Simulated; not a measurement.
Ionic part of the dielectric constant of AlH3, mode by mode

These are results of DFT PBE, scalar-relativistic, plane waves, PAW, not measurements. Settings: 420 eV plane-wave cutoff, Γ-centred 4×4×4 mesh, fixed occupations. No spin polarisation. Phonons by linear response, acoustic sum rule imposed.

Space group P2_13 (No. 198), cubic, a = 5.264 Å. Al is surrounded by 6 H at 1.73–1.74 Å; around H lie 2 Al at 1.73–1.74 Å.

The structure comes from a generated guess, relaxed at this level; another structure or a mixture of phases may lie lower.

The primitive cell has V = 145.90 Å³ and ε∞,zz = 4.530. Each polar mode adds Δε = (4.92064×10⁷/V)·S/ν² along z, with S its oscillator strength in e²/amu, ν in cm⁻¹ and V in Å³.

Question: From these modes, find each Δε and ε0,zz.
```csv
ν (cm⁻¹),S_zz (e²/amu)
260.46,0.1789
316.41,0.0068
537.46,1.08
685.64,3.649
759.16,0.279
784.90,0.4068
979.73,0.3043
1020.96,0.3532
1428.30,0.1826
1671.48,5.534
1858.83,0.00566
```

Answer:
```tsv
ν (cm⁻¹)	Δε
260.46	0.89
316.41	0.02
537.46	1.26
685.64	2.62
759.16	0.16
784.90	0.22
979.73	0.11
1020.96	0.11
1428.30	0.03
1671.48	0.67
1858.83	0.00
```

The sum is 6.09, so ε0,zz = 10.62; the run's tensor has 10.63.

Question: Where do the longitudinal modes lie for a wave vector along z?

Answer: At 270.97, 316.80, 560.96, 749.49, 774.78, 874.51, 992.40, 1049.10, 1432.11, 1814.87, 1859.36 cm⁻¹. The Lyddane–Sachs–Teller product Π(ν_LO/ν_TO)² = 2.35 agrees with ε0/ε∞ = 2.35.

Time and hardware: the PBE phonon run behind this took 90 s (wall time) on one thread of Arm Neoverse V1, with a peak memory of 0.77 GiB. The command was `dft run input.yaml --threads 1 --pin off --max-ram 2560MiB --backend cpu --events-out ev --progress --plain --runs-dir out`. The host was shared, and the program was a development build.
